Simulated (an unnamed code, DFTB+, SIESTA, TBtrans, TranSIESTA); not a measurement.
# Green-function transport: 1,2-ethanediamine between two C chains (relaxed at zero bias, lead layers held), part 3 of 8

A study of how the conductance of 1,2-ethanediamine between two C chains (relaxed at zero bias, lead layers held) changes with the level of theory. The current runs along the third cell vector; the first and last atoms are layers of the leads.

SIESTA 5.4.2, the unnamed code, TranSIESTA 5.4.2, TBtrans 5.4.2 and DFTB+ 25.1 with libNEGF; PBE, numerical atomic orbitals (DZP), PseudoDojo norm-conserving files converted to PSML; other levels are named step by step (the session's first sound run).

So far, transmission at the Fermi level: step 3 (the same cell by plane waves) 0.0160.

## Step 5: Self-consistent junction, 0 V, case PBE, DZP

This step: PBE, numerical atomic orbitals (DZP), PseudoDojo norm-conserving files converted to PSML; open system by non-equilibrium Green functions (TranSIESTA 5.4.2).

System of this step: 1,2-ethanediamine between two C chains as built, then relaxed. The cell holds 28 atoms: 18 C, 2 N and 8 H. Cell: a = 9.000 Å, b = 9.000 Å, c = 25.586 Å, α = 90.0°, β = 90.0°, γ = 90.0°. Regions: left electrode layer, 6 atoms (6 C); scattering region, 16 atoms (6 C, 2 N and 8 H); right electrode layer, 6 atoms (6 C). Vacuum lies along a and b. The structure's axis is c.

The scattering region is made self-consistent with the leads attached; the density comes from a contour in the complex plane, and the charge is free to flow in or out.

DEV.fdf reads:

```
SystemLabel DEV
NumberOfAtoms 28
NumberOfSpecies 3
%block ChemicalSpeciesLabel
  1 6 C
  2 7 N
  3 1 H
%endblock ChemicalSpeciesLabel
LatticeConstant 1.0 Ang
%block LatticeVectors
  9.000000 0.000000 0.000000
  0.000000 9.000000 0.000000
  0.000000 0.000000 25.586153
%endblock LatticeVectors
AtomicCoordinatesFormat Ang
%block AtomicCoordinatesAndAtomicSpecies
  4.500000 4.500000 0.640000 1
  4.500000 4.500000 1.920000 1
  4.500000 4.500000 3.200000 1
  4.500000 4.500000 4.480000 1
  4.500000 4.500000 5.760000 1
  4.500000 4.500000 7.040000 1
  4.496581 4.500000 8.373826 1
  5.035906 4.500003 9.603417 1
  4.036051 4.499999 10.870446 2
  3.405740 5.333707 10.853885 3
  3.405754 3.666281 10.853890 3
  5.551074 5.390713 11.997477 3
  5.551078 3.609307 11.997491 3
  4.889414 4.500009 12.120987 1
  4.110590 4.500016 13.465172 1
  3.448921 3.609321 13.588674 3
  3.448938 5.390724 13.588672 3
  5.594250 3.666291 14.732262 3
  5.594257 5.333716 14.732273 3
  4.963941 4.500007 14.715727 2
  3.964131 4.499997 15.982748 1
  4.503408 4.500001 17.212297 1
  4.500000 4.500000 18.546153 1
  4.500000 4.500000 19.826153 1
  4.500000 4.500000 21.106153 1
  4.500000 4.500000 22.386153 1
  4.500000 4.500000 23.666153 1
  4.500000 4.500000 24.946153 1
%endblock AtomicCoordinatesAndAtomicSpecies
XC.Functional GGA
XC.Authors PBE
PAO.BasisSize DZP
PAO.EnergyShift 0.01 Ry
PAO.SplitNorm 0.15
Mesh.Cutoff 300 Ry
ElectronicTemperature 300 K
Spin non-polarized
MaxSCFIterations 200
SCF.MustConverge true
SCF.DM.Tolerance 0.002
SCF.H.Tolerance 0.03 eV
TS.SCF.DM.Tolerance 0.0001
TS.SCF.H.Tolerance 2.205e-04 Ry
SCF.Mixer.Method Pulay
SCF.Mixer.Weight 0.1
SCF.Mixer.History 10
WriteMullikenPop 1
%block kgrid.MonkhorstPack
  1 0 0 0.0
  0 1 0 0.0
  0 0 6 0.0
%endblock kgrid.MonkhorstPack
%block TS.Elecs
  Left
  Right
%endblock TS.Elecs
%block TS.Elec.Left
  HS ELEC.TSHS
  chemical-potential Left
  semi-inf-direction -A3
  electrode-position 1
  bulk true
  Eta 0.0001 eV
  Out-of-core true
  tbt.Out-of-core false
%endblock TS.Elec.Left
%block TS.Elec.Right
  HS ELEC.TSHS
  chemical-potential Right
  semi-inf-direction +A3
  electrode-position end -1
  bulk true
  Eta 0.0001 eV
  Out-of-core true
  tbt.Out-of-core false
%endblock TS.Elec.Right
%block TS.ChemPots
  Left
  Right
%endblock TS.ChemPots
%block TS.ChemPot.Left
  mu V/2
  contour.eq
    begin
      C-Left
      T-Left
    end
%endblock TS.ChemPot.Left
%block TS.Contour.C-Left
  part circle
  from -40.0 eV + V/2 to -10 kT + V/2
  points 25
  method g-legendre
%endblock TS.Contour.C-Left
%block TS.Contour.T-Left
  part tail
  from prev to inf
  points 10
  method g-fermi
%endblock TS.Contour.T-Left
%block TS.ChemPot.Right
  mu -V/2
  contour.eq
    begin
      C-Right
      T-Right
    end
%endblock TS.ChemPot.Right
%block TS.Contour.C-Right
  part circle
  from -40.0 eV - V/2 to -10 kT - V/2
  points 25
  method g-legendre
%endblock TS.Contour.C-Right
%block TS.Contour.T-Right
  part tail
  from prev to inf
  points 10
  method g-fermi
%endblock TS.Contour.T-Right
TS.Elecs.Neglect.Principal true
TS.Contours.Eq.Pole 2.5 eV
%block TS.Contours.nEq
  neq
%endblock TS.Contours.nEq
%block TS.Contour.nEq.neq
  part line
  from -|V|/2 - 5 kT to |V|/2 + 5 kT
  delta 0.02 eV
  method mid-rule
%endblock TS.Contour.nEq.neq
SaveElectrostaticPotential true
DM.UseSaveDM true
SolutionMethod transiesta
TS.Voltage 0 eV
TS.SCF.dQ.Converge false
TS.Contours.nEq.Eta 0.005 eV
```

Started as:

```sh
OMP_NUM_THREADS=1 mpirun -n 2 siesta DEV.fdf > dzp.scf0.out
```

Output:

```text
[set-up: chosen lines alone; mixer, timer, moment and ruler lines and repeats of a warning are left out throughout]
                           *  WELCOME TO SIESTA  *
reinit: Reading from file DEV.fdf
reinit: System Label: DEV
# WARNING: This information might be incomplete!
siesta: System type = chain
initatomlists: Number of atoms, orbitals, and projectors:     28   300   200
redata: Spin configuration                          = none
redata: Mesh Cutoff                                 =   300.0000 Ry
redata: Max. number of SCF Iter                     =      200
Total number of electrons:    90.000000
siesta: k-grid: Number of k-points = 4
ts: Voltage                                         =    0.0000 Volts
ts: Electronic temperature                          =  300.000000 K
ts: Solution method                                 =    BTD
ts:           >> Electrodes <<
ts: >> Left
ts:   Semi-infinite direction for electrode         = negative wrt. E3
ts:   Chemical shift                                =    0.000000 eV
ts:   Electronic temperature                        =  300.000000 K
ts:   Bulk H, S in electrode region                 =    T
ts: >> Right
ts:   Semi-infinite direction for electrode         = positive wrt. E3
ts:   Chemical shift                                =    0.000000 eV
ts:   Electronic temperature                        =  300.000000 K
ts:   Bulk H, S in electrode region                 =    T
ts:            >> Residual contour <<
ts:    Number of poles                              =   16
ts:          >> Equilibrium contour <<
 Left principal cell is perfect!
 Right principal cell is perfect!
Attempting to read DM, EDM from TSDE file... Failed...
Attempting to read DM from file... Failed...
transiesta: Initialization run using siesta
InitMesh: MESH = 96 x 96 x 270 = 2488320
InitMesh: Mesh cutoff (required, used) =   300.000   307.765 Ry
[...]
iscf     Eharris(eV)        E_KS(eV)     FreeEng(eV)     dDmax    Ef(eV) dHmax(eV)
   scf:    1    -3609.886257    -3602.920794    -3602.920795  1.940104 -5.728929 13.080697
   scf:    2    -3611.738722    -3609.405614    -3609.405614  0.126374 -5.810021  4.666434
   scf:    3    -3611.847164    -3610.684454    -3610.684454  0.045193 -5.562896  3.344493
   scf:    4    -3613.585774    -3612.492203    -3612.492203  0.129226 -4.890476  1.371438
   scf:    5    -3612.803272    -3612.699328    -3612.699328  0.029332 -4.674245  0.552058
   scf:    6    -3612.626438    -3612.701001    -3612.701001  0.037404 -4.554852  1.146321
   scf:    7    -3612.765838    -3612.742052    -3612.742052  0.013138 -4.545312  0.424999
   scf:    8    -3612.751006    -3612.747096    -3612.747096  0.002558 -4.538511  0.236217
   scf:    9    -3612.750141    -3612.749411    -3612.749411  0.004827 -4.540845  0.042647
   scf:   10    -3612.749636    -3612.749584    -3612.749584  0.000847 -4.542915  0.037558
   scf:   11    -3612.749750    -3612.749675    -3612.749675  0.001168 -4.548123  0.012495
SCF Convergence by DM+H criterion
max |DM_out - DM_in|         :     0.0011682414
max |H_out - H_in|      (eV) :     0.0124954628
SCF cycle converged after 11 iterations
[...]
*  WELCOME TO TRANSIESTA  *
[...]
transiesta: Charge distribution, target =     90.00000
Total charge                  [Q]  :     90.00000
Device                        [D]  :     40.23058
Left                          [E1] :    22.52670
Left                 / device [C1] :     1.54386
Right                         [E2] :    22.52671
Right                / device [C2] :     1.54381
Other                         [O]  :      1.62834
Excess charge                [dQ]  : -2.70006E-13
ts-q:         D        E1        C1        E2        C2         dQ
ts-q:    40.140    22.527     1.533    22.527     1.534 -0.111E+00
[...]
iscf     Eharris(eV)        E_KS(eV)     FreeEng(eV)     dDmax    Ef(eV) dHmax(eV)
ts-scf:    1    -4838.432063    -4841.564621    -4841.564621  0.242883 -4.548123  1.880604
ts-q:    40.514    22.527     1.645    22.527     1.645  0.487E+00
ts-scf:    2    -4856.148777    -4849.230605    -4849.230605  0.274207 -4.548123  2.752037
ts-q:    40.293    22.527     1.597    22.527     1.597  0.168E+00
ts-scf:    3    -4840.782852    -4845.219902    -4845.219902  0.115614 -4.548123  0.743631
ts-q:    40.201    22.527     1.563    22.527     1.563  0.922E-02
ts-scf:    4    -4840.639782    -4843.026271    -4843.026271  0.058997 -4.548123  0.220591
ts-q:    40.253    22.527     1.584    22.527     1.584  0.102E+00
ts-scf:    5    -4846.162443    -4844.569293    -4844.569293  0.031428 -4.548123  0.466128
ts-q:    40.257    22.527     1.585    22.527     1.585  0.108E+00
ts-scf:    6    -4844.757100    -4844.660797    -4844.660797  0.001949 -4.548123  0.508589
ts-q:    40.178    22.527     1.560    22.527     1.559 -0.211E-01
ts-scf:    7    -4840.799382    -4842.809811    -4842.809811  0.036593 -4.548123  0.365582
ts-q:    40.183    22.527     1.562    22.527     1.562 -0.124E-01
ts-scf:    8    -4843.092763    -4842.947366    -4842.947366  0.003477 -4.548123  0.288967
ts-q:    40.249    22.527     1.583    22.527     1.583  0.964E-01
ts-scf:    9    -4846.265861    -4844.577033    -4844.577033  0.031815 -4.548123  0.459723
ts-q:    40.221    22.527     1.575    22.527     1.575  0.526E-01
ts-scf:   10    -4843.257189    -4843.938103    -4843.938103  0.012732 -4.548123  0.162046
ts-q:    40.215    22.527     1.573    22.527     1.573  0.426E-01
ts-scf:   11    -4843.643245    -4843.795080    -4843.795080  0.003089 -4.548123  0.097566
ts-q:    40.206    22.527     1.570    22.527     1.570  0.275E-01
ts-scf:   12    -4843.321575    -4843.565289    -4843.565289  0.004554 -4.548123  0.007419
ts-q:    40.207    22.527     1.570    22.527     1.570  0.285E-01
ts-scf:   13    -4843.600927    -4843.582681    -4843.582681  0.000402 -4.548123  0.000777
ts-q:    40.207    22.527     1.570    22.527     1.570  0.291E-01
ts-scf:   14    -4843.600826    -4843.591485    -4843.591485  0.000207 -4.548123  0.004988
ts-q:    40.207    22.527     1.570    22.527     1.570  0.284E-01
ts-scf:   15    -4843.570275    -4843.581192    -4843.581192  0.000217 -4.548123  0.000083
ts-q:    40.207    22.527     1.570    22.527     1.570  0.284E-01
ts-scf:   16    -4843.581359    -4843.581273    -4843.581273  0.000004 -4.548123  0.000031
SCF Convergence by DM+H criterion
max |DM_out - DM_in|         :     0.0000044337
max |H_out - H_in|      (eV) :     0.0000313548
     Q(TS) - Q(dev)          :     0.0283723585
SCF cycle converged after 16 iterations
[...]
siesta: E_KS(eV) =            -3612.1645
[...]
Max    1.720902    constrained
[...]
Max    0.708958    constrained
[...]
transiesta: Charge distribution, target =     90.00000
Total charge                  [Q]  :     90.02837
Device                        [D]  :     40.20677
Left                          [E1] :    22.52670
Left                 / device [C1] :     1.56995
Right                         [E2] :    22.52671
Right                / device [C2] :     1.56991
Other                         [O]  :      1.62834
Excess charge                [dQ]  :  2.83724E-02
[...]
siesta: Final energy (eV):
siesta:  Band Struct. =   -1240.145285
siesta:       Kinetic =    2457.177844
siesta:       Hartree =    5013.162271
siesta:         Edftu =       0.000000
siesta:       Eso     =       0.000000
siesta:    Ext. field =       0.000000
siesta:         Exch. =   -1164.704470
siesta:         Corr. =    -103.947826
siesta:     Bulk bias =       0.000000
siesta:   Exch.-corr. =   -1268.652296
siesta:  Ion-electron =  -12324.607106
siesta:       Ion-ion =    2510.754826
siesta:       Ekinion =       0.000000
siesta: D3 dispersion =       0.000000
siesta:         Total =   -3612.164461
ts:         E-dN  =       0.000000
ts:     Band Stru =    -649.431227
ts:       Kinetic =    1163.823226
ts:      Ion-elec =  -12262.669300
ts:         Total =   -4843.581273
siesta:         Fermi =      -4.548123
siesta: Atomic forces (eV/Ang):
siesta:      1   -0.001274   -0.000000    0.261591
siesta:      2    0.003476    0.000000   -0.323981
siesta:      3    0.003829    0.000000    0.327013
siesta:      4   -0.009468   -0.000000   -0.613197
siesta:      5   -0.169197   -0.000001    0.919570
siesta:      6    0.291293    0.000001    1.720413
siesta:      7   -0.176564    0.000001    0.708958
siesta:      8    0.001301   -0.000002    0.085681
siesta:      9    0.091101    0.000013   -0.070119
siesta:     10    0.040404    0.003611   -0.033652
siesta:     11    0.040393   -0.003623   -0.033655
siesta:     12    0.021185    0.010260    0.042387
siesta:     13    0.021195   -0.010280    0.042376
siesta:     14    0.025244    0.000021    0.014522
siesta:     15   -0.025270    0.000011   -0.014470
siesta:     16   -0.021237   -0.010330   -0.042394
siesta:     17   -0.021237    0.010324   -0.042391
siesta:     18   -0.040475   -0.003530    0.033699
siesta:     19   -0.040451    0.003575    0.033695
siesta:     20   -0.090910   -0.000054    0.069953
siesta:     21   -0.002232    0.000000   -0.088206
siesta:     22    0.177432    0.000016   -0.705353
siesta:     23   -0.291186   -0.000011   -1.720902
siesta:     24    0.169214   -0.000000   -0.920209
siesta:     25    0.009470   -0.000000    0.613542
siesta:     26   -0.003830   -0.000000   -0.327231
siesta:     27   -0.003476   -0.000000    0.324025
siesta:     28    0.001274    0.000000   -0.261682
siesta: ----------------------------------------
siesta:    Tot    0.000005    0.000002   -0.000019
[...]
WARNING: BASIS_ENTHALPY and BASIS_HARRIS_ENTHALPY files are deprecated. They will be removed in future releases.
[...]
Mulliken Atomic Populations:
Atom #   charge [q] valence [e]  Species
     1    -0.010363    4.010363  C
     2    -0.012002    4.012002  C
     3    -0.014858    4.014858  C
     4    -0.028905    4.028905  C
     5    -0.048903    4.048903  C
     6    -0.010807    4.010807  C
     7    -0.049767    4.049767  C
     8    -0.356226    4.356226  C
     9     0.613900    4.386100  N
    10    -0.079651    1.079651  H
    11    -0.079651    1.079651  H
    12    -0.149333    1.149333  H
    13    -0.149333    1.149333  H
    14     0.361699    3.638301  C
    15     0.361701    3.638299  C
    16    -0.149334    1.149334  H
    17    -0.149333    1.149333  H
    18    -0.079649    1.079649  H
    19    -0.079650    1.079650  H
    20     0.613911    4.386089  N
    21    -0.356225    4.356225  C
    22    -0.049757    4.049757  C
    23    -0.010811    4.010811  C
    24    -0.048903    4.048903  C
    25    -0.028905    4.028905  C
    26    -0.014855    4.014855  C
    27    -0.012003    4.012003  C
    28    -0.010361    4.010361  C
--------------------
 Total    -0.028372
[...]
dhscf: Vacuum level (max, mean) =   -0.082281   -0.864291 eV
[...]
Job completed
Job completed
```

Hardware: 2 MPI ranks of Intel Xeon 6975P-C (Granite Rapids), shared host.

Numbers from this step:

- orbitals: 300
- excess charge of the open region: 0.0284 e

The open region is not held to a fixed charge; it ends 0.028 electron over neutrality, which is small.

[end of part 3 of 8]

[Logs are printed without paths, hosts, clocks, repeated set-up lines and the standing remarks that a program may print on its own settings, such as how far it seeks lower states.]

[Hosts, paths, dates, database ids (printed as entryN), source tags and the programs' standing remarks are cut or masked in the printed files.]

[The hand estimate by Mott's formula is printed only where it lies within 25 % of the full integral.]
